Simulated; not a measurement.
All numbers below come from DFT PBE, scalar-relativistic, plane waves, PAW. All cells share a 420 eV cutoff and Γ-centred k meshes spaced at most about 0.3 Å⁻¹ (2π included). No spin polarisation in the final relaxations.

These are static total energies at zero pressure. All come from trial cells, and lower structures may exist.

**Question.** Order these relaxed structures of Sb₂O₅ by energy, lowest first, with the energy over the lowest of them.
A. Space group I-42m (No. 121), tetragonal, a = 4.918 Å, c = 9.638 Å. Sb is surrounded by 5 O at 1.91–1.99 Å; around O on a site of symmetry m lie 2 Sb at 1.93–1.99 Å; O on a site of symmetry -42m has 2 Sb at 1.91 Å.
B. Space group C2 (No. 5), monoclinic, a = 9.530 Å, b = 4.894 Å, c = 4.945 Å, β = 110.3°. Sb is surrounded by 5 O at 1.93–2.01 Å; O on a site of symmetry 1 has 2 Sb at 1.93–2.01 Å; O on a second site of symmetry 1 has 2 Sb at 1.93–1.99 Å; O on a site of symmetry 2 has 2 Sb at 1.94 Å.

**Answer.** B (0 meV/atom), A (16 meV/atom). Forms: B C2; A I-42m. Counting O atoms around Sb (those within 1.25 times the shortest such distance or 1.15 times the sum of covalent radii): B has Sb 5; A has Sb 5.

Spin–orbit coupling, which can matter for Sb, is left out. Cells relaxed within their symmetry can be saddle points. The C2 cell of Sb2O5 came from shaking the I-42m one. The part of the Crystallography Open Database at hand lists Sb2O5 in space groups No. 15, 227; no cell shown has one of them. Some types were kept out of the candidates beforehand, so the set may lack a known form.

Time and hardware: of two of the runs behind this (PBE cell relaxation; inputs of 7 atoms), the shorter needed 63 s of wall time and the longer 2.6 min, on one thread of Arm Neoverse V1. Launch command: `dft run input.yaml --threads 1 --pin off --max-ram 2560MiB --backend cpu --events-out ev --progress --plain --runs-dir out`. The hosts were shared with other jobs. The program was a development build.
